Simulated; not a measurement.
The elements of this relaxed trial crystal are hidden behind letters.

```
lattice vectors (Å)
  -2.5106    2.5106    5.5928
   2.5106   -2.5106    5.5928
   2.5106    2.5106   -5.5928
fractional positions
X 0.5000 0.0000 0.5000
X 0.0000 0.5000 0.5000
X 0.3239 0.3239 0.0000
X 0.6761 0.6761 0.0000
Z 0.7500 0.2500 0.5000
Z 0.2500 0.7500 0.5000
Z 0.0000 0.0000 0.0000
Q 0.5000 0.5000 0.0000
```

Theory: DFT PBE, scalar-relativistic, plane waves, PAW. Settings of the last relaxation (8-atom cell): 420 eV, 10×10×10 k points, Gaussian smearing of 0.10 eV, no spin polarisation.

```
Space group                                 : I4/mmm (No. 139)
Conventional cell                           : a = 5.021 Å, c = 11.186 Å
Volume per atom                             : 17.63 Å³
Density                                     : 6.10 g/cm³
Formation energy                            : +0.13 eV/atom
Gap on the 10×10×10 mesh of the 8-atom cell : 0 eV (a metal)
```

Energies are uncorrected and count from the elements' standard states at the same level.

Question: X is a p-block element of period 4, Z is a p-block element of period 4 and Q is a p-block element of period 2. Which elements are they?

Answer: X = Ga, Z = As, Q = N, so the formula is Ga4As3N. Density times volume gives a mean mass of 6.10 × 17.63/1.6605 = 64.8 u per atom, and this set has 64.7 u. Ga on a site of symmetry mmm is surrounded by 2 As at 2.51 Å, 2 N at 2.51 Å and 2 As at 2.80 Å; As on a site of symmetry -4m2 has 6 Ga at 2.64–2.80 Å; N is surrounded by 2 Ga at 1.97 Å and 4 Ga at 2.51 Å; 2 more sites not described. Other sets within the hints have nearly the same mass, so mass alone doesn't settle it; this one was computed.

Symmetry constrained the relaxation, so the result can be a saddle point. Another cell of Ga4As3N relaxed alike, in P-4m2, lies 300 meV/atom lower, so this cell isn't the stable form at this level.

Wall times with 8 atoms in the input, where recorded: PBE single point, 15 s; PBE cell relaxation (4 runs), 2 to 7.3 min each. They ran on one thread of AMD EPYC (Zen 3). Launch command: `dft run input.yaml --threads 1 --pin off --max-ram 2560MiB --backend cpu --events-out ev --progress --plain --runs-dir out`. The times give a sense of scale, and aren't a controlled comparison. The hosts were shared, and the program was a development build.
